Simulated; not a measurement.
Crystal: TiTe.

```
CELL_PARAMETERS angstrom
3.63109 0.00000 0.00000
0.00000 3.63109 0.00000
0.00000 0.00000 3.63109
ATOMIC_POSITIONS crystal
Ti 0.00000 0.00000 0.00000
Te 0.50000 0.50000 0.50000
```

The cell comes from a database or a generator and needn't be the stable form of this composition.

Base run:

* Program: an electronic-structure code
* Functional: LDA
* Potentials or basis: built-in PAW
* Cutoff: 420 eV
* Density cutoff: 1680 eV
* k mesh: 7 × 7 × 7
* Occupations: fermi-dirac, width 0.05 eV
* Spin: no spin polarisation
* Hubbard terms: Ti d U = 8 eV

Its results: band gap on the k mesh none (metal or under the smearing width); pressure -5.1 GPa.

Task: After a change of settings the same cell gave: band gap on the k mesh none (metal or under the smearing width); pressure -13.1 GPa. Which change was it?
A. hubbard terms from Ti d U = 8 eV to Ti d U = 1 eV
B. functional from LDA to PBE; hubbard terms from Ti d U = 8 eV to none; hubbard projectors from ortho-atomic (the default) to none
C. functional from LDA to PBEsol; hubbard terms from Ti d U = 8 eV to none; hubbard projectors from ortho-atomic (the default) to none
D. hubbard terms from Ti d U = 8 eV to Ti d U = 3 eV

Result: D.

Caveats: U without spin polarisation on a metal has little footing; the PAW data sets come from PBE, with cores solved anew for the run's functional, which leaves a small shift of forces and pressure; the U is typed as a test and isn't derived for this compound.

Not every run made on this cell is shown here.

Wall times with 2 atoms in the input: PBE single point, 0.89 s on one thread; LDA band structure, 2.3 s on 2 threads; PBEsol band structure, 2.4 s on 2 threads; LDA+U band structure (7 runs), 2.4 to 3.1 s each on 2 threads. They ran on Arm Neoverse V1 or Intel Xeon at 2.3 GHz. The times give a sense of scale, and aren't a controlled comparison. The hosts were shared, so the times are rough. The program was a development build.
